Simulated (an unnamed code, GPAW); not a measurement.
# pentane-1,5-diamine between two Pd chains: relaxation, then transmission at several levels

Aim: the conductance of pentane-1,5-diamine between two Pd chains after relaxation, and whether geometry, basis or functional moves it most.

Program: GPAW 26.7.0 and the unnamed code. Level of theory: unnamed-code plane waves; relaxation of the junction with the lead ends held; PAW set soft_1, in the first sound run; inputs show where later runs differ. Results are calculated unless marked as measured.

Most raw output is cut from this account.

## Step 1: Set-up

The cell holds 37 atoms: 16 Pd, 2 N, 14 H and 5 C. Cell: a = 12.198 Å, b = 10.509 Å, c = 47.544 Å, α = 90.0°, β = 90.0°, γ = 90.0°. Regions: left lead, 8 atoms (8 Pd); channel, 21 atoms (2 N, 14 H and 5 C); right lead, 8 atoms (8 Pd). Vacuum lies along a and b. The structure is stacked along c, and the current runs across the ab planes.

## Step 2: Relaxing the atoms

Transmission follows bond lengths closely, so the atoms between the held lead ends are relaxed first, from a slightly shaken start that lets symmetry break.

Input file input.yaml:

```yaml
crystal:
  lattice:
    - [12.1981639502, 0.0, 0.0]
    - [0.0, 10.509008425, 0.0]
    - [0.0, 0.0, 47.5440789249]
  atoms:
    - { symbol: Pd, position: [0.5, 0.5, 0.0262913917] }
    - { symbol: Pd, position: [0.5, 0.5, 0.078874175] }
    - { symbol: Pd, position: [0.5, 0.5, 0.1314569583] }
    - { symbol: Pd, position: [0.5, 0.5, 0.1840397416] }
    - { symbol: Pd, position: [0.5, 0.5, 0.2366225249] }
    - { symbol: Pd, position: [0.5, 0.5, 0.2892053082] }
    - { symbol: Pd, position: [0.5022132096, 0.498691479, 0.3409589124] }
    - { symbol: Pd, position: [0.5016199922, 0.5027274482, 0.3947019136] }
    - { symbol: "N", position: [0.4572030947, 0.4454189031, 0.4351340943] }
    - { symbol: H, position: [0.4480307805, 0.3511067664, 0.4355297344] }
    - { symbol: H, position: [0.396336435, 0.4963234419, 0.4396206278] }
    - { symbol: H, position: [0.6223015475, 0.4233069028, 0.4494969577] }
    - { symbol: H, position: [0.5704617309, 0.5740154951, 0.4551604911] }
    - { symbol: C, position: [0.5492403809, 0.4744456837, 0.4559693537] }
    - { symbol: H, position: [0.4938731045, 0.330944787, 0.4837727927] }
    - { symbol: C, position: [0.51420132, 0.4304489611, 0.4859750658] }
    - { symbol: H, position: [0.4391303974, 0.4841534775, 0.4909346363] }
    - { symbol: H, position: [0.6759691742, 0.4078015103, 0.5005092385] }
    - { symbol: C, position: [0.605963914, 0.4601144652, 0.5056362143] }
    - { symbol: H, position: [0.6224308972, 0.5610459802, 0.5055614672] }
    - { symbol: H, position: [0.5506926703, 0.3177561168, 0.535151842] }
    - { symbol: C, position: [0.5739157185, 0.418523928, 0.5355727986] }
    - { symbol: H, position: [0.4979539481, 0.4661638256, 0.5419938236] }
    - { symbol: H, position: [0.7291088107, 0.3904321178, 0.553044373] }
    - { symbol: C, position: [0.6558274683, 0.4420226772, 0.557394675] }
    - { symbol: H, position: [0.6751739095, 0.5427150977, 0.5573439948] }
    - { symbol: "N", position: [0.622291141, 0.4089970564, 0.5859667228] }
    - { symbol: H, position: [0.6133053647, 0.3067754416, 0.5856525266] }
    - { symbol: H, position: [0.6852690208, 0.4207788731, 0.59996095] }
    - { symbol: Pd, position: [0.49574732, 0.5042134605, 0.6056207704] }
    - { symbol: Pd, position: [0.4987771767, 0.5007237118, 0.6578414019] }
    - { symbol: Pd, position: [0.5, 0.5, 0.7107946918] }
    - { symbol: Pd, position: [0.5, 0.5, 0.7633774751] }
    - { symbol: Pd, position: [0.5, 0.5, 0.8159602584] }
    - { symbol: Pd, position: [0.5, 0.5, 0.8685430417] }
    - { symbol: Pd, position: [0.5, 0.5, 0.921125825] }
    - { symbol: Pd, position: [0.5, 0.5, 0.9737086083] }
kpoints:
  mp_grid: { grid: [1, 1, 2] }
hamiltonian:
  xc: pbe
  pseudopotentials: { kind: paw, paw: { folder: soft_1 } }
scf:
  occupations: { method: fermi_dirac, width: 0.1 }
relax:
  f_tol: 0.03
  max_steps: 80
  constraints: [{ sites: [0, 1, 2, 3, 4, 5, 31, 32, 33, 34, 35, 36] }]
```

On the command line:

```console
> dft run input.yaml --threads 4 --pin off --max-ram 8192MiB --backend cpu --events-out ev --progress --plain --runs-dir out
```

Run time: 22 min. Hardware: 4 threads of Intel Xeon Platinum 8375C at 2.90GHz (Ice Lake), shared host; peak memory 6.9 GiB.

The steps of the relaxation (22 of 42):

```csv
step,energy less that of the first step (eV),largest force component (eV/Å)
1,0.0000,5.2977
3,-0.9024,0.3295
5,-0.9997,0.0834
7,-1.0739,0.0637
9,-1.1353,0.1546
11,-1.1608,0.2170
13,-1.1723,0.0761
15,-1.1801,0.1407
17,-1.1922,0.2334
19,-1.2209,0.7002
21,-1.3083,0.6568
22,-1.3422,0.2269
24,-1.3635,0.0225
26,-1.3809,0.1846
28,-1.3919,0.1471
30,-1.3964,0.1453
32,-1.4000,0.1039
34,-1.4021,0.1248
36,-1.4056,0.0048
38,-1.4068,0.0433
40,-1.4085,0.0523
42,-1.4099,0.0081
```

The atoms that moved most (Å):

```csv
atom,dx,dy,dz,length
H26,-2.661,-0.340,-0.067,2.683
H29,-1.593,-1.489,-0.913,2.364
H28,-2.313,0.053,-0.254,2.328
H11,0.322,-1.914,-0.911,2.145
H20,-1.998,-0.480,-0.240,2.069
H23,-0.969,-1.608,-0.703,2.005
H17,-0.255,-1.790,-0.826,1.987
Pd31,0.240,-1.697,0.742,1.867
```

This step gave:

* free energy: -113776.7568 eV
* smearing term TS: 1.694 eV
* symmetry operations: 1

The relaxation lowered the energy of the cell by 1.41 eV.

## Step 3: Plane waves, PBE

A plane-wave run comes first: its basis does not favour the atoms, so it serves as the reference for the orbital bases.

This step: unnamed-code plane waves; Landauer transmission by layers, zero bias; PAW set soft_1 (unnamed code).

Input file input.yaml:

```yaml
crystal:
  lattice:
    - [12.1981639502, 0.0, 0.0]
    - [0.0, 10.509008425, 0.0]
    - [0.0, 0.0, 47.5440789249]
  atoms:
    - { symbol: Pd, position: [0.5, 0.5, 0.0262913917] }
    - { symbol: Pd, position: [0.5, 0.5, 0.078874175] }
    - { symbol: Pd, position: [0.5, 0.5, 0.1314569583] }
    - { symbol: Pd, position: [0.5, 0.5, 0.1840397416] }
    - { symbol: Pd, position: [0.5, 0.5, 0.2366225249] }
    - { symbol: Pd, position: [0.5, 0.5, 0.2892053082] }
    - { symbol: Pd, position: [0.5098815375, 0.3426858002, 0.3274775485] }
    - { symbol: Pd, position: [0.5088508621, 0.4257134613, 0.3768449819] }
    - { symbol: "N", position: [0.4988308839, 0.3552322094, 0.4199968763] }
    - { symbol: H, position: [0.5537729954, 0.2815870631, 0.4198396596] }
    - { symbol: H, position: [0.4227330663, 0.3141504856, 0.420456029] }
    - { symbol: H, position: [0.5973336452, 0.4746026197, 0.4447747913] }
    - { symbol: H, position: [0.4563026941, 0.5119812294, 0.4451084186] }
    - { symbol: C, position: [0.5149421987, 0.4327273924, 0.4459264096] }
    - { symbol: H, position: [0.5593161385, 0.2766287354, 0.4733416332] }
    - { symbol: C, position: [0.5008220872, 0.3566995285, 0.4733610271] }
    - { symbol: H, position: [0.4182445687, 0.3138668561, 0.4735695481] }
    - { symbol: H, position: [0.59941895, 0.4774577933, 0.500436607] }
    - { symbol: C, position: [0.5167616049, 0.4350490097, 0.5004353876] }
    - { symbol: H, position: [0.4586356301, 0.515380263, 0.5005126383] }
    - { symbol: H, position: [0.5595563133, 0.2757745891, 0.5272660486] }
    - { symbol: C, position: [0.5011142206, 0.3559061866, 0.5274086086] }
    - { symbol: H, position: [0.4185018537, 0.3131445482, 0.5272057715] }
    - { symbol: H, position: [0.5980705221, 0.4728881891, 0.5560915169] }
    - { symbol: C, position: [0.5156388424, 0.4310911189, 0.5549440414] }
    - { symbol: H, position: [0.4570459849, 0.5103668487, 0.5559304814] }
    - { symbol: "N", position: [0.4998139941, 0.3527973974, 0.5807668238] }
    - { symbol: H, position: [0.4236685885, 0.3117760728, 0.5803055942] }
    - { symbol: H, position: [0.5547158727, 0.2790740621, 0.5807637883] }
    - { symbol: Pd, position: [0.5104994283, 0.4214875489, 0.6240836963] }
    - { symbol: Pd, position: [0.5184114494, 0.3392822795, 0.673450104] }
    - { symbol: Pd, position: [0.5, 0.5, 0.7107946918] }
    - { symbol: Pd, position: [0.5, 0.5, 0.7633774751] }
    - { symbol: Pd, position: [0.5, 0.5, 0.8159602584] }
    - { symbol: Pd, position: [0.5, 0.5, 0.8685430417] }
    - { symbol: Pd, position: [0.5, 0.5, 0.921125825] }
    - { symbol: Pd, position: [0.5, 0.5, 0.9737086083] }
kpoints:
  mp_grid: { grid: [1, 1, 2] }
hamiltonian:
  xc: pbe
  pseudopotentials: { kind: paw, paw: { folder: soft_1 } }
scf:
  occupations: { method: fermi_dirac, width: 0.1 }
output:
  transmission:
    leads: [[0, 1]]
    e_range: [-2, 2]
    de: 0.025
    kmesh: [1, 1]
    reduced_basis: true
  write_potential: true
  write_density: true
  volumetric_format: npy
```

Elapsed: 2 h, on 4 threads; peak memory 6.7 GiB.

This step gave:

| Property | Result |
| --- | --- |
| free energy | -113776.7562 eV |
| lead level | 0 eV from the Fermi level |
| transmission at the Fermi level (one spin) | 0.002130 |
| open channels of the lead at the Fermi level (one spin) | 4 |
| step of the potential along the lead | 9.3 meV |
| offset of the lead | 0 Å |
| filling of the lead less its bulk value, in size | 12.2 meV |
| conductance | 0.002149 G₀ |

One spin. Transmission, zone mean against energy, zero at the Fermi level:

energy (eV), log10 transmission, zone mean and a bar from the least value:
```
   -2.000       -3.5 
   -1.900       -3.4 ##
   -1.800       -3.1 ####
   -1.700       -2.9 ######
   -1.600       -2.7 ########
   -1.500       -2.7 #########
   -1.400       -2.7 #########
   -1.300       -2.7 #########
   -1.200       -1.8 ###################
   -1.100       -2.2 ##############
   -1.000       -2.7 ########
   -0.900       -3.2 ###
   -0.800       -2.2 ##############
   -0.700       -2.6 ##########
   -0.600       -2.5 ###########
   -0.525       -0.7 ##############################
   -0.500       -1.9 #################
   -0.400       -2.1 ###############
   -0.300       -2.1 ###############
   -0.200       -2.4 ############
   -0.100       -2.5 ###########
    0.000       -2.7 #########
    0.100       -2.8 #######
    0.200       -2.8 ########
    0.300       -2.9 #######
    0.400       -2.9 #######
    0.500       -2.9 #######
    0.600       -2.9 #######
    0.700       -2.9 #######
    0.800       -2.9 #######
    0.900       -2.9 #######
    1.000       -2.9 ######
    1.100       -3.0 ######
    1.200       -3.0 ######
    1.300       -3.0 #####
    1.400       -3.1 #####
    1.500       -3.1 #####
    1.600       -3.1 #####
    1.700       -3.1 #####
    1.800       -3.1 #####
    1.900       -3.0 #####
    2.000       -2.9 #######
```

One spin. Open channels, zone mean against energy, zero at the Fermi level:

```csv
energy (eV),"open channels, zone mean"
-2.000,3
-1.900,3
-1.800,3
-1.700,3
-1.600,3
-1.500,3
-1.400,3
-1.300,3
-1.200,3
-1.100,5
-1.000,5
-0.900,5
-0.800,5
-0.700,5
-0.600,5
-0.500,4
-0.400,4
-0.300,4
-0.200,4
-0.100,4
0.000,4
0.100,4
0.200,1
0.300,1
0.400,1
0.500,1
0.600,1
0.700,1
0.800,1
0.900,1
1.000,1
1.100,1
1.200,1
1.300,1
1.400,1
1.500,1
1.600,1
1.700,1
1.800,1
1.900,1
2.000,1
```

Crystal 0, spin -, k parallel (0, 0); distinct values, listed up to 1.5 1/Å. The Im kz of the slowest decaying states by energy, zero at the Fermi level:

```csv
energy (eV),decay 1 (Å⁻¹),decay 2 (Å⁻¹),decay 3 (Å⁻¹),decay 4 (Å⁻¹)
-2.000,0.729,0.819,0.819,1.32
-1.800,0.679,0.729,0.729,1.30
-1.600,0.615,0.615,0.625,1.28
-1.400,0.454,0.454,0.565,1.26
-1.200,0.0839,0.0842,0.498,1.24
-1.000,0.419,1.22,1.23,1.26
-0.800,0.321,1.20,1.21,1.24
-0.600,0.175,1.18,1.19,1.22
-0.400,0.393,0.393,1.16,1.17
-0.200,0.551,1.13,1.15,1.17
0.000,0.655,1.11,1.13,1.15
0.200,0.0852,0.0865,0.100,0.734
0.400,0.176,0.177,0.225,0.797
0.600,0.227,0.228,0.301,0.849
0.800,0.262,0.263,0.361,0.894
1.000,0.288,0.288,0.411,0.932
1.200,0.306,0.306,0.454,0.966
1.400,0.318,0.319,0.492,0.954
1.600,0.325,0.326,0.525,0.931
1.800,0.327,0.328,0.555,0.908
2.000,0.324,0.324,0.582,0.885
```

Crystal 0, spin -, k parallel (0, 0). Re kz of states that move upwards against energy, zero at the Fermi level:

```csv
energy (eV),channel 1 (Å⁻¹),channel 2 (Å⁻¹),channel 3 (Å⁻¹),channel 4 (Å⁻¹),channel 5 (Å⁻¹)
-2.0000,-0.781,-0.781,0.602,-,-
-1.7500,-0.695,-0.694,0.645,-,-
-1.5000,-0.616,-0.616,0.689,-,-
-1.2500,-0.542,-0.542,0.734,-,-
-1.0000,-0.471,-0.470,0.484,0.484,0.783
-0.7500,-0.399,-0.399,0.817,0.817,0.836
-0.5000,-0.325,-0.325,0.0740,0.898,-
-0.2500,-0.244,-0.244,0.307,0.974,-
0.0000,-0.142,-0.141,0.425,1.08,-
0.2500,0.513,-,-,-,-
0.5000,0.584,-,-,-,-
0.7500,0.644,-,-,-,-
1.0000,0.695,-,-,-,-
1.2500,0.740,-,-,-,-
1.5000,0.781,-,-,-,-
1.7500,0.818,-,-,-,-
2.0000,0.853,-,-,-,-
```

The electrostatic potential energy of an electron (with the applied field's), less the Fermi level, planar mean oscillates, so the rows of the table below give means over windows of 2 Å about each position, cut where the curve ends. Its first 14 maxima inside the range that stand out by 2 % of the span (Å: eV): 2.5: 5.12, 5.1: 5.10, 7.4: 5.08, 10.0: 5.01, 12.5: 4.93, 14.7: 4.40, 16.6: 4.45, 18.9: 3.80, 20.5: 2.98, 21.8: 2.95, 23.2: 2.89, 24.4: 2.87, 25.7: 2.96, 27.0: 2.98. Its first 14 minima: 1.2: 4.07, 3.7: 4.05, 6.2: 4.04, 8.8: 3.99, 11.3: 3.92, 13.8: 3.78, 15.6: 3.62, 18.0: 3.18, 20.1: 2.62, 21.2: 2.38, 22.6: 2.33, 23.8: 2.29, 25.1: 2.31, 26.4: 2.38.

The electrostatic potential energy of an electron (with the applied field's), less the Fermi level, planar mean by z; means over each step:

```csv
z (Å),"electrostatic potential energy of an electron (with the applied field's), less the Fermi level, planar mean (eV)"
0,4.76
2,4.66
4,4.52
6,4.51
8,4.61
10,4.65
12,4.49
14,4.13
16,4.03
18,3.58
20,3.04
22,2.61
24,2.62
26,2.65
28,3.24
30,3.73
32,4.00
34,4.23
36,4.38
38,4.58
40,4.71
42,4.63
44,4.51
46,4.54
```

The valence density, planar mean oscillates, so the rows of the table below give means over windows of 2 Å about each position, cut where the curve ends. Its first 14 maxima inside the range that stand out by 2 % of the span (Å: e/Å³): 1.2: 0.135, 3.7: 0.136, 6.2: 0.137, 8.8: 0.137, 11.3: 0.136, 13.8: 0.136, 15.6: 0.137, 18.0: 0.136, 19.9: 0.0529, 21.1: 0.0437, 22.6: 0.0436, 23.8: 0.0444, 25.1: 0.0440, 26.4: 0.0443. Its first 14 minima: 2.5: 0.00940, 5.1: 0.00947, 7.4: 0.00961, 10.0: 0.00944, 12.5: 0.00953, 14.7: 0.0255, 16.8: 0.0113, 19.0: 0.0117, 20.7: 0.0314, 21.8: 0.0277, 23.2: 0.0291, 24.4: 0.0296, 25.7: 0.0275, 26.9: 0.0321.

Valence density, planar mean against z; means over each step:

```csv
z (Å),"valence density, planar mean (e/Å³)"
0,0.0389
2,0.0543
4,0.0667
6,0.0668
8,0.0542
10,0.0388
12,0.0546
14,0.0726
16,0.0663
18,0.0685
20,0.0348
22,0.0366
24,0.0356
26,0.0361
28,0.0314
30,0.0672
32,0.0709
34,0.0687
36,0.0664
38,0.0522
40,0.0390
42,0.0563
44,0.0670
46,0.0663
```

The largest of the program's own error estimates on the conductance is 6.5 %. T at the Fermi level is 0.00213 of 4 open channels a spin.

(Continued in part 2 of 3.)

[Logs are printed without paths, hosts, clocks, repeated set-up lines and the standing remarks that a program may print on its own settings, such as how far it seeks lower states.]

[Hosts, paths, dates, database ids (printed as entryN), source tags and the programs' standing remarks are cut or masked in the printed files.]
